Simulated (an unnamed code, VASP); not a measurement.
# SnTe2 in two plane-wave programs, part 2 of 2

Aim: how closely do two programs agree when they are given the same cell, functional and k mesh? The cell is generated by rule, not measured, and may not be a known phase. The cell is taken from a series of runs on this material, whose earlier steps may have relaxed, scaled, displaced or heated it; both programs get it as it stands.

VASP 6.6.1 and the unnamed code.

So far. Step 2 (VASP: single point, PBE, pair 1): The run ends at a pressure of -0.03 GPa, with forces up to 0.061 eV/Å. Step 3 (unnamed code: single point, PBE, pair 1): The run ends at a pressure of -0.01 GPa, with forces up to 0.062 eV/Å.

The structure was built from a prototype and need not be the compound's stable phase.

## 5. The unnamed code: single point, PBE, pair 2

Level of this step: the unnamed code beside VASP: Kohn-Sham DFT, plane waves, PBE (unnamed code).

With cell and atoms fixed, the geometry can't cause a difference; cores, projectors, grids and the points listed under the comparison can.

The cell is taken from a series of runs on this material, whose earlier steps may have relaxed, scaled, displaced or heated it; both programs get it as it stands.

File input.yaml:

```yaml
crystal:
  lattice:
    - [7.0577214653, 0.0, 0.0]
    - [0.0, 7.0577214653, 0.0]
    - [0.0, 0.0, 8.8481204969]
  atoms:
    - { symbol: Sn, position: [0.0034752596, -0.0034752596, 0.0] }
    - { symbol: Sn, position: [-0.0034752596, 0.0034752596, 0.5] }
    - { symbol: Sn, position: [0.5034752596, 0.5034752596, 0.25] }
    - { symbol: Sn, position: [0.4965247404, 0.4965247404, 0.75] }
    - { symbol: Te, position: [0.2942840585, 0.3098545606, 0.00214986] }
    - { symbol: Te, position: [0.3098545606, 0.2942840585, 0.49785014] }
    - { symbol: Te, position: [0.6901454394, 0.7057159415, -0.00214986] }
    - { symbol: Te, position: [0.7057159415, 0.6901454394, 0.50214986] }
    - { symbol: Te, position: [0.7942840585, 0.1901454394, 0.24785014] }
    - { symbol: Te, position: [0.8098545606, 0.2057159415, 0.75214986] }
    - { symbol: Te, position: [0.1901454394, 0.7942840585, 0.25214986] }
    - { symbol: Te, position: [0.2057159415, 0.8098545606, 0.74785014] }
kpoints:
  mp_grid: { grid: [6, 6, 4] }
hamiltonian:
  xc: pbe
scf:
  occupations: { method: methfessel_paxton, width: 0.2 }
output:
  forces: true
  stress: true
  eigenvalues: true
```

On the command line:

```sh
$ dft run input.yaml --threads 4 --pin off --max-ram 14336MiB --backend cpu --events-out ev --progress --plain --runs-dir out
```

Numbers of over 12 decimals in the logs are rounded to 6 here.

Log:

```text
[...]
Crystal: 12 atoms, lattice volume = 440.738 Å³
Basis set: ecut = 420 eV, 8609 PW (Γ), exchange–correlation on 96×96×120 points (8 copies of the dense FFT grid, shifted against one another)
Bands: 111, of which v1, the nominal top of the filled ones, is band 92 counted from 1 (91 counted from 0)
Symmetry: 8 space group operations
[...]
k-point 0: bands = [... 88 lower, 6.1417, 6.1417, 6.7206, 6.7206, 7.1340, 7.1340, 7.3929, 7.4574, ... 15 higher]
  k-point 1: bands = [... 88 lower, 6.2595, 6.5727, 6.6299, 6.7766, 6.9409, 7.2505, 7.7450, 7.9463, ... 15 higher]
  k-point 2: bands = [... 88 lower, 6.5067, 6.5067, 6.8438, 6.8438, 6.8872, 6.8872, 8.3298, 8.3298, ... 15 higher]
  k-point 29: bands = [... 88 lower, 6.4893, 6.4893, 6.4893, 6.4893, 7.4197, 7.4197, 7.4197, 7.4197, ... 15 higher]
[key lines of the parts left out:]
SCF converged after 6 iterations
Free energy (F): -79935.501686 eV
Fermi energy:    6.803116 eV
P = ⅓ Tr σ = -0.0472 GPa (-0.472 kbar)
```

Run time: 30 s. Hardware: 4 threads of Arm Neoverse V2, shared host; peak memory 1.8 GiB.

The run ends at a pressure of -0.05 GPa, with forces up to 0.12 eV/Å.

## 6. VASP: single point, PBE, pair 2

The same cell, functional, mesh and smearing now go to VASP, with its own data sets.

File INCAR:

```
SYSTEM = SnTe2
PREC = Accurate
ENCUT = 500
EDIFF = 1E-06
NELM = 120
ISMEAR = 1
SIGMA = 0.2
LREAL = .FALSE.
ALGO = Normal
GGA = PE
NBANDS = 64
LORBIT = 11
LWAVE = .FALSE.
LCHARG = .FALSE.
ISIF = 2
LASPH = .TRUE.
GGA_COMPAT = .FALSE.
KPAR = 2
```

File POSCAR:

```
SnTe2
1.0
    7.0577214653      0.0000000000      0.0000000000
    0.0000000000      7.0577214653      0.0000000000
    0.0000000000      0.0000000000      8.8481204969
Sn Te
4 8
Direct
    0.0034752596      0.9965247404      0.0000000000
    0.9965247404      0.0034752596      0.5000000000
    0.5034752596      0.5034752596      0.2500000000
    0.4965247404      0.4965247404      0.7500000000
    0.2942840585      0.3098545606      0.0021498600
    0.3098545606      0.2942840585      0.4978501400
    0.6901454394      0.7057159415      0.9978501400
    0.7057159415      0.6901454394      0.5021498600
    0.7942840585      0.1901454394      0.2478501400
    0.8098545606      0.2057159415      0.7521498600
    0.1901454394      0.7942840585      0.2521498600
    0.2057159415      0.8098545606      0.7478501400
```

File KPOINTS:

```
Automatic mesh
0
Gamma
6 6 4
0 0 0
```

The projector-augmented-wave data sets are Sn_d and Te (PBE family, release 64).

On the command line:

```sh
$ mpirun -np 2 vasp_std
```

Log:

```text
[... set-up lines as in an earlier step ...]
 entering main loop
       N       E                     dE             d eps       ncg     rms          rms(c)
DAV:   1     0.954965571669E+03    0.95497E+03   -0.42485E+04  3840   0.162E+03
DAV:   2     0.113214196408E+03   -0.84175E+03   -0.81784E+03  4040   0.405E+02
DAV:   3    -0.297843072136E+02   -0.14300E+03   -0.13879E+03  4456   0.171E+02
DAV:   4    -0.395994739383E+02   -0.98152E+01   -0.96296E+01  4496   0.450E+01
[...]
DAV:  11    -0.395228518807E+02   -0.69896E-04   -0.10664E-04  4424   0.351E-02    0.116E-02
DAV:  12    -0.395228587085E+02   -0.68279E-05   -0.16724E-05  4224   0.198E-02    0.533E-03
DAV:  13    -0.395228580435E+02    0.66504E-06   -0.16973E-06  2776   0.689E-03
   1 F= -.39522858E+02 E0= -.39523779E+02  d E =0.276276E-02
```

Parts of OUTCAR (step 6):

```text
  Total       -0.1458173     -0.1458173     -0.2474130     -0.0000000      0.0000000      0.0000000
  in kB       -0.5300776     -0.5300776     -0.8994002     -0.0000000      0.0000000      0.0000000
  external PRESSURE =      -0.6531851 kB  Pullay stress =       0.0000000 kB

 POSITION                                       TOTAL-FORCE (eV/Angst)
 -----------------------------------------------------------------------------------
      0.02453      7.03319      0.00000         0.032554     -0.032554     -0.000000
      7.03319      0.02453      4.42406        -0.032554      0.032554     -0.000000
      3.55339      3.55339      2.21203         0.032554      0.032554     -0.000000
      3.50433      3.50433      6.63609        -0.032554     -0.032554     -0.000000
      2.07697      2.18687      0.01902        -0.084472      0.075012      0.028557
      2.18687      2.07697      4.40504         0.075012     -0.084472     -0.028557
      4.87085      4.98075      8.82910        -0.075012      0.084472     -0.028557
      4.98075      4.87085      4.44308         0.084472     -0.075012      0.028557
      5.60584      1.34199      2.19301        -0.084472     -0.075012     -0.028557
      5.71573      1.45189      6.65511         0.075012      0.084472      0.028557
      1.34199      5.60584      2.23105        -0.075012     -0.084472      0.028557
      1.45189      5.71573      6.61707         0.084472      0.075012     -0.028557
 -----------------------------------------------------------------------------------
    total drift:                                0.000000     -0.000000     -0.000000

  FREE ENERGIE OF THE ION-ELECTRON SYSTEM (eV)
  ---------------------------------------------------
  free  energy   TOTEN  =       -39.5228580435 eV

  energy  without entropy=      -39.5256208036  energy(sigma->0) =      -39.52377896

[... 2 parts as in an earlier step ...]

[... 1 further part left out ...]
[key lines of the parts left out:]
E-fermi :   4.3887
```

The run ends at a pressure of -0.07 GPa, with forces up to 0.12 eV/Å.

## 7. Differences

What differs besides the data sets and the points named for the pairs above, as far as they apply: the data sets hold 184 valence electrons in the unnamed code (on its default PAW (the set named soft_2) files) and 104 in VASP. Total energies have different zeros and are not compared.

Compared:

| quantity | unnamed code | VASP | difference |
| --- | --- | --- | --- |
| pressure (GPa) | -0.05 | -0.07 | +0.02 |

Forces on 7 of the 12 atoms, those with the largest forces and the largest differences (eV/Å; atoms numbered as in POSCAR):

| atom | unnamed code x, y, z | VASP x, y, z |
| --- | --- | --- |
| Te5 | -0.083, 0.078, 0.028 | -0.084, 0.075, 0.029 |
| Te6 | 0.078, -0.083, -0.028 | 0.075, -0.084, -0.029 |
| Te8 | 0.083, -0.078, 0.028 | 0.084, -0.075, 0.029 |
| Te9 | -0.083, -0.078, -0.028 | -0.084, -0.075, -0.029 |
| Te10 | 0.078, 0.083, 0.028 | 0.075, 0.084, 0.029 |
| Te11 | -0.078, -0.083, 0.028 | -0.075, -0.084, 0.029 |
| Te12 | 0.083, 0.078, -0.028 | 0.084, 0.075, -0.029 |

The forces differ by 1.5 meV/Å r.m.s., which is 2.6 % of the r.m.s. force of 0.057 eV/Å (both taken over all components).

## 8. VASP: single point, PBE, pair 3

With cell and atoms fixed, the geometry can't cause a difference; cores, projectors, grids and the points listed under the comparison can.

INCAR is that of step 6.

File POSCAR:

```
SnTe2
1.0
    7.0577214653      0.0000000000      0.0000000000
    0.0000000000      7.0577214653      0.0000000000
    0.0000000000      0.0000000000      8.8481204969
Sn Te
4 8
Direct
    0.0060817043      0.9939182957      0.0000000000
    0.9939182957      0.0060817043      0.5000000000
    0.5060817043      0.5060817043      0.2500000000
    0.4939182957      0.4939182957      0.7500000000
    0.2884451203      0.3156934988      0.0037622551
    0.3156934988      0.2884451203      0.4962377449
    0.6843065012      0.7115548797      0.9962377449
    0.7115548797      0.6843065012      0.5037622551
    0.7884451203      0.1843065012      0.2462377449
    0.8156934988      0.2115548797      0.7537622551
    0.1843065012      0.7884451203      0.2537622551
    0.2115548797      0.8156934988      0.7462377449
```

KPOINTS is that of step 6.

On the command line:

```sh
$ mpirun -np 2 vasp_std
```

Log:

```text
[... set-up lines as in an earlier step ...]
 entering main loop
       N       E                     dE             d eps       ncg     rms          rms(c)
DAV:   1     0.953241593132E+03    0.95324E+03   -0.42484E+04  3840   0.162E+03
DAV:   2     0.114429102323E+03   -0.83881E+03   -0.81496E+03  4016   0.404E+02
DAV:   3    -0.295327783495E+02   -0.14396E+03   -0.13965E+03  4448   0.171E+02
DAV:   4    -0.396576748885E+02   -0.10125E+02   -0.99243E+01  4504   0.454E+01
[...]
DAV:  11    -0.396009011860E+02   -0.68068E-04   -0.10806E-04  4464   0.355E-02    0.129E-02
DAV:  12    -0.396009093963E+02   -0.82103E-05   -0.19245E-05  4544   0.215E-02    0.667E-03
DAV:  13    -0.396009088109E+02    0.58543E-06   -0.16732E-06  2816   0.659E-03
   1 F= -.39600909E+02 E0= -.39606039E+02  d E =0.153904E-01
```

From OUTCAR (step 8):

```text
  Total       -0.3094440     -0.3094440     -0.6425190      0.0000000      0.0000000      0.0000000
  in kB       -1.1248967     -1.1248967     -2.3356969      0.0000000      0.0000000      0.0000000
  external PRESSURE =      -1.5284968 kB  Pullay stress =       0.0000000 kB

 POSITION                                       TOTAL-FORCE (eV/Angst)
 -----------------------------------------------------------------------------------
      0.04292      7.01480      0.00000         0.047510     -0.047510     -0.000000
      7.01480      0.04292      4.42406        -0.047510      0.047510     -0.000000
      3.57178      3.57178      2.21203         0.047510      0.047510     -0.000000
      3.48594      3.48594      6.63609        -0.047510     -0.047510     -0.000000
      2.03577      2.22808      0.03329        -0.132690      0.112925      0.045404
      2.22808      2.03577      4.39077         0.112925     -0.132690     -0.045404
      4.82964      5.02196      8.81483        -0.112925      0.132690     -0.045404
      5.02196      4.82964      4.45735         0.132690     -0.112925      0.045404
      5.56463      1.30078      2.17874        -0.132690     -0.112925     -0.045404
      5.75694      1.49310      6.66938         0.112925      0.132690      0.045404
      1.30078      5.56463      2.24532        -0.112925     -0.132690      0.045404
      1.49310      5.75694      6.60280         0.132690      0.112925     -0.045404
 -----------------------------------------------------------------------------------
    total drift:                               -0.000000      0.000000      0.000000

  FREE ENERGIE OF THE ION-ELECTRON SYSTEM (eV)
  ---------------------------------------------------
  free  energy   TOTEN  =       -39.6009088109 eV

  energy  without entropy=      -39.6162991637  energy(sigma->0) =      -39.60603893

[... 2 parts as in an earlier step ...]

[... 1 further part left out ...]
[key lines of the parts left out:]
E-fermi :   4.3966
```

The run ends at a pressure of -0.15 GPa, with forces up to 0.18 eV/Å.

## 9. The unnamed code: single point, PBE, pair 3

The same cell, functional, mesh and smearing now go to the unnamed code, which takes its cutoff from its data sets.

The cell is taken from a series of runs on this material, whose earlier steps may have relaxed, scaled, displaced or heated it; both programs get it as it stands.

File input.yaml:

```yaml
crystal:
  lattice:
    - [7.0577214653, 0.0, 0.0]
    - [0.0, 7.0577214653, 0.0]
    - [0.0, 0.0, 8.8481204969]
  atoms:
    - { symbol: Sn, position: [0.0060817043, -0.0060817043, 0.0] }
    - { symbol: Sn, position: [-0.0060817043, 0.0060817043, 0.5] }
    - { symbol: Sn, position: [0.5060817043, 0.5060817043, 0.25] }
    - { symbol: Sn, position: [0.4939182957, 0.4939182957, 0.75] }
    - { symbol: Te, position: [0.2884451203, 0.3156934988, 0.0037622551] }
    - { symbol: Te, position: [0.3156934988, 0.2884451203, 0.4962377449] }
    - { symbol: Te, position: [0.6843065012, 0.7115548797, -0.0037622551] }
    - { symbol: Te, position: [0.7115548797, 0.6843065012, 0.5037622551] }
    - { symbol: Te, position: [0.7884451203, 0.1843065012, 0.2462377449] }
    - { symbol: Te, position: [0.8156934988, 0.2115548797, 0.7537622551] }
    - { symbol: Te, position: [0.1843065012, 0.7884451203, 0.2537622551] }
    - { symbol: Te, position: [0.2115548797, 0.8156934988, 0.7462377449] }
kpoints:
  mp_grid: { grid: [6, 6, 4] }
hamiltonian:
  xc: pbe
scf:
  occupations: { method: methfessel_paxton, width: 0.2 }
output:
  forces: true
  stress: true
  eigenvalues: true
```

On the command line:

```sh
$ dft run input.yaml --threads 4 --pin off --max-ram 14336MiB --backend cpu --events-out ev --progress --plain --runs-dir out
```

Log:

```text
[...]
Crystal: 12 atoms, lattice volume = 440.738 Å³
Basis set: ecut = 420 eV, 8609 PW (Γ), exchange–correlation on 96×96×120 points (8 copies of the dense FFT grid, shifted against one another)
Bands: 111, of which v1, the nominal top of the filled ones, is band 92 counted from 1 (91 counted from 0)
Symmetry: 8 space group operations
[...]
k-point 0: bands = [... 88 lower, 6.1847, 6.1847, 6.6460, 6.6460, 7.2035, 7.2035, 7.3967, 7.4582, ... 15 higher]
  k-point 1: bands = [... 88 lower, 6.2381, 6.5193, 6.6182, 6.7605, 7.0633, 7.2492, 7.7491, 7.9369, ... 15 higher]
  k-point 2: bands = [... 88 lower, 6.5054, 6.5054, 6.8311, 6.8311, 6.9723, 6.9723, 8.3042, 8.3042, ... 15 higher]
  k-point 29: bands = [... 88 lower, 6.5289, 6.5289, 6.5289, 6.5289, 7.4123, 7.4123, 7.4123, 7.4123, ... 15 higher]
[key lines of the parts left out:]
SCF converged after 7 iterations
Free energy (F): -79935.580711 eV
Fermi energy:    6.811144 eV
P = ⅓ Tr σ = -0.1356 GPa (-1.356 kbar)
```

Wall time 31 s (4 threads of Arm Neoverse V2, shared host); peak memory 1.8 GiB.

The run ends at a pressure of -0.14 GPa, with forces up to 0.18 eV/Å.

## 10. Differences

What differs besides the data sets and the points named for the pairs above, as far as they apply: the data sets hold 184 valence electrons in the unnamed code (on its default PAW (the set named soft_2) files) and 104 in VASP. Total energies have different zeros and are not compared.

Both answers:

| quantity | unnamed code | VASP | difference |
| --- | --- | --- | --- |
| pressure (GPa) | -0.14 | -0.15 | +0.02 |

Forces on 7 of the 12 atoms, those with the largest forces and the largest differences (eV/Å; atoms numbered as in POSCAR):

| atom | unnamed code x, y, z | VASP x, y, z |
| --- | --- | --- |
| Te5 | -0.132, 0.116, 0.045 | -0.133, 0.113, 0.045 |
| Te6 | 0.116, -0.132, -0.045 | 0.113, -0.133, -0.045 |
| Te7 | -0.116, 0.132, -0.045 | -0.113, 0.133, -0.045 |
| Te8 | 0.132, -0.116, 0.045 | 0.133, -0.113, 0.045 |
| Te10 | 0.116, 0.132, 0.045 | 0.113, 0.133, 0.045 |
| Te11 | -0.116, -0.132, 0.045 | -0.113, -0.133, 0.045 |
| Te12 | 0.132, 0.116, -0.045 | 0.133, 0.113, -0.045 |

The forces differ by 1.9 meV/Å r.m.s., which is 2.2 % of the r.m.s. force of 0.088 eV/Å (both taken over all components).

## 11. Results

| Item | Value |
| --- | --- |
| r.m.s. force difference (single point, PBE, pair 1) | 1.3 meV/Å |
| r.m.s. force difference (single point, PBE, pair 2) | 1.5 meV/Å |
| r.m.s. force difference (single point, PBE, pair 3) | 1.9 meV/Å |

**Reading.** The r.m.s. force difference is 1.9 meV/Å (single point, PBE, pair 3), within the 12 meV/Å picked in this series as the mark of a large difference. The data sets hold unlike numbers of valence electrons (184 in the unnamed code and 104 in VASP), so part of the differences may come from the potentials. How closely two codes agree says nothing of how well the functional describes the real material.

[Lines on the potential files, build, host, timing and source positions are cut from VASP's logs without a mark.]

[Logs are printed without paths, hosts, clocks, repeated set-up lines and the standing remarks that a program may print on its own settings, such as how far it seeks lower states.]

[Hosts, paths, dates, database ids (printed as entryN), source tags and the programs' standing remarks are cut or masked in the printed files.]

[VASP runs that did not converge can be left out without a line of their own.]
